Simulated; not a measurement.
**Equilibrium volume of BeSe by functional**

```
CELL_PARAMETERS angstrom
0.00000 2.58854 2.58854
2.58854 0.00000 2.58854
2.58854 2.58854 0.00000
ATOMIC_POSITIONS crystal
Be 0.00000 0.00000 0.00000
Se 0.25000 0.25000 0.25000
```

The structure comes from a relaxation in the same program, started in the zincblende type, and has space group F-43m. Whether it is a known phase or the ground state wasn't checked.

All-electron LAPW, scalar-relativistic.

Settings: a Γ-centred 14×14×14 k mesh, Fermi–Dirac smearing of 0.05 eV, basis error target 1 meV/atom, no spin polarisation.

With PBE, a Birch–Murnaghan fit over five volumes gives V0 = 17.35 Å³/atom, B0 = 75.1 GPa and B0′ = 3.89. At the listed cell (17.34 Å³/atom) the functionals give these pressures:

```tsv
functional	P (GPa)
PBE	0.03
LDA	-4.21
PBEsol	-2.12
r²SCAN	-0.64
```

(1) Taking the stiffness at this cell, B = B0 + B0′P = 75.2 GPa, to hold for all functionals, estimate each one's zero-pressure volume for this shape.

(2) A second PBEsol run at V/V(cell) = 1.04 gives -4.70 GPa. Use both PBEsol points to improve its estimate.

(3) A second r²SCAN run at V/V(cell) = 1.04 gives -3.44 GPa. Use both r²SCAN points to improve its estimate.

Answers

(1) Murnaghan's form from the cell, V0 = V (1 − B0′P/B)^(−1/B0′), gives LDA 16.49, PBEsol 16.89, r²SCAN 17.20 Å³/atom, against 17.35 for PBE; in length, LDA -1.7 %, PBEsol -0.9 %, r²SCAN -0.3 % from PBE. Each functional's own stiffness differs, by 20 to 30 % at times, and the shifts of volume are uncertain by as much.

(2) The mean modulus over that step is −ΔP/Δln V = 66 GPa. A Murnaghan curve with the same B0′ through both points has B0 = 79 GPa and V0 = 16.86 Å³/atom, which confirms the first estimate of 16.89.

(3) The mean modulus over that step is −ΔP/Δln V = 71 GPa. A Murnaghan curve with the same B0′ through both points has B0 = 80 GPa and V0 = 17.20 Å³/atom, which confirms the first estimate of 17.20.

Run times: 10 timed runs behind this (inputs of 2 atoms) took 17 to 21 s of wall time each (median 18 s), on one thread (processor not recorded). The program was a development build.
